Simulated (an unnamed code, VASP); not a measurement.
## Two plane-wave programs on GaSb

File INCAR:

```
ALGO = Fast
EDIFF = 1E-7
ENCUT = 520
GGA = PS
ISIF = 2
ISMEAR = 0
LASPH = T
LCHARG = T
LELF = T
LREAL = F
LVHAR = T
LWAVE = F
NBANDS = 16
NELM = 100
PREC = Accurate
SIGMA = 0.01
```

KPOINTS

```
k-points
0
Gamma
  10 10 10
```

File POSCAR:

```
GaSb
1.0
    0.0244453635      3.0495590992      3.0251137357
    3.0495590992      0.0244453635      3.0251137357
    3.0740044627      3.0740044627      0.0000000000
Ga Sb
1 1
Direct
    0.0012324476      0.0012324476     -0.0012324476
    0.2487675524      0.2487675524      0.2512324476
```

Input for the unnamed code:

```yaml
crystal:
  lattice:
    - [0.0244453635, 3.0495590992, 3.0251137357]
    - [3.0495590992, 0.0244453635, 3.0251137357]
    - [3.0740044627, 3.0740044627, 0.0]
  atoms:
    - { symbol: Ga, position: [0.0012324476, 0.0012324476, -0.0012324476] }
    - { symbol: Sb, position: [0.2487675524, 0.2487675524, 0.2512324476] }
basis:
  ecutwfc: 600.0
kpoints:
  mp_grid: { grid: [10, 10, 10] }
  band_path:
    path:
      - [0.0, 0.0, 0.0]
      - [0.0, 0.0, 0.0]
      - [0.4209174356, 0.4209174356, 0.0]
      - [0.0, 0.41537833, 0.41537833]
      - [0.5, 0.5, 0.5]
      - [0.0, 0.0, 0.5]
      - [-0.0040853389, 0.0040853389, 0.0]
      - [0.0040853389, -0.0040853389, 0.0]
      - [-0.0040853389, 0.0040853389, 0.0]
      - [0.0040853389, -0.0040853389, 0.0]
    npoints: 1
hamiltonian:
  xc: pbesol
  pseudopotentials: { kind: paw }
scf:
  occupations: { method: gaussian, width: 0.01 }
  n_extra_bands: 5
output:
  forces: true
  stress: true
  eigenvalues: true
```

Alike in both runs: task single point; functional PBEsol; k mesh 10 × 10 × 10; occupations gaussian, width 0.01 eV; no spin polarisation.

|  | VASP | unnamed code |
| --- | --- | --- |
| version | VASP 6.6.1 | unnamed code |
| potentials or method | VASP PAW PBE potentials, release 64 (Ga_d, Sb) | scalar-relativistic, plane waves, PAW |
| plane-wave cutoff (eV) | 520 | 600 |
| valence electrons in the cell | 18 | 28 |

The unnamed code gave:

```
gap on the k mesh at the Fermi level (eV)       : 0.06
least direct gap on the mesh (eV)               : 0.06
pressure (GPa)                                  : 0.7
largest component of the traceless stress (GPa) : 0.63
```

Which values does VASP return?

gap on the k mesh at the Fermi level (eV): 0.07; least direct gap on the mesh (eV): 0.07; pressure (GPa): 0.8; largest component of the traceless stress (GPa): 0.63.

The two sets of potentials don't hold the same shells in valence.

Caveats: the PAW data sets were made with another functional, which shifts forces and pressure a little (VASP); spin-orbit coupling is left out, which moves the levels of the heavy elements. A k mesh can miss the band edges.

Time and hardware:

|  | unnamed code | VASP |
| --- | --- | --- |
| wall time | 5.8 s | not given |
| run on | 4 threads | 1 core |
| processor | Intel Xeon 6975P-C (Granite Rapids) | Intel Xeon Platinum 8488C (Sapphire Rapids) |
| launch command | `dft run input.yaml --threads 4 --pin off --max-ram 8192MiB --backend cpu --events-out ev --progress --plain --runs-dir out` | `mpirun -np 1 vasp_std > vasp.out` |

Each run was timed once on a shared host, so it is rough. A run may also have computed things that aren't shown. The unnamed code was a development build.
